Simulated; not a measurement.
The calculation used DFT PBE, scalar-relativistic, plane waves, PAW. Settings: cutoff 420 eV, Γ-centred meshes spaced at most about 0.3 Å⁻¹, and about 0.25 Å⁻¹ or finer for metals (2π included), Gaussian smearing. No spin polarisation.

These are static total energies at zero pressure.

Two relaxed structures of Al₃Co₂Ru:

A.

Space group P-3m1 (No. 164). a = 4.110 Å, b = 4.110 Å, c = 5.046 Å, α = 90.00°, β = 90.00°, γ = 120.00°
```json
{"atom": "Al", "site": "2d", "symmetry": "3m.", "x": "0.3333", "y": "0.6667", "z": "0.3254"}
{"atom": "Al", "site": "1a", "symmetry": "-3m.", "x": "0.0000", "y": "0.0000", "z": "0.0000"}
{"atom": "Co", "site": "2d", "symmetry": "3m.", "x": "0.3333", "y": "0.6667", "z": "0.8367"}
{"atom": "Ru", "site": "1b", "symmetry": "-3m.", "x": "0.0000", "y": "0.0000", "z": "0.5000"}
```

B.

Space group P4/mmm (No. 123). a = 2.914 Å, b = 2.914 Å, c = 8.706 Å, α = 90.00°, β = 90.00°, γ = 90.00°
| atom | site | symmetry | x | y | z |
| --- | --- | --- | --- | --- | --- |
| Al | 2g | 4mm | 0.0000 | 0.0000 | 0.8260 |
| Al | 1b | 4/mmm | 0.0000 | 0.0000 | 0.5000 |
| Co | 2h | 4mm | 0.5000 | 0.5000 | 0.3397 |
| Ru | 1c | 4/mmm | 0.5000 | 0.5000 | 0.0000 |

Question: Which is lower in energy, and by how much?

Answer: A is lower, by 21 meV/atom. A has space group P-3m1 (No. 164), 12.3 Å³/atom and no gap on its mesh; B has space group P4/mmm (No. 123), 12.3 Å³/atom and no gap. In A, Al on a site of symmetry 3m is surrounded by 5 Co at 2.47–2.58 Å, 3 Ru at 2.53 Å and 6 Al at 2.89–2.96 Å; Co is surrounded by 8 Al at 2.47–2.58 Å, 3 Co at 2.89 Å and 3 Ru at 2.92 Å; Ru has 8 Al at 2.52–2.53 Å and 6 Co at 2.92 Å; 1 more site not described. In B, around Al on a site of symmetry 4mm lie 4 Co at 2.51 Å, 4 Ru at 2.56 Å and 6 Al at 2.84–3.03 Å; Co has 8 Al at 2.49–2.51 Å, 5 Co at 2.79–2.91 Å and 1 Ru at 2.96 Å; Ru is surrounded by 8 Al at 2.56 Å, 4 Ru at 2.91 Å and 2 Co at 2.96 Å; 1 more site not described. Both come from invented guesses. Shaken at random and relaxed again, A came back. Shaken at random and relaxed again, B came back. Checks on A: no imaginary mode on a 2×2×1 q mesh. Checks on B: no imaginary mode at Γ (other wave vectors untested).

For metals, differences of a few meV/atom aren't resolved.
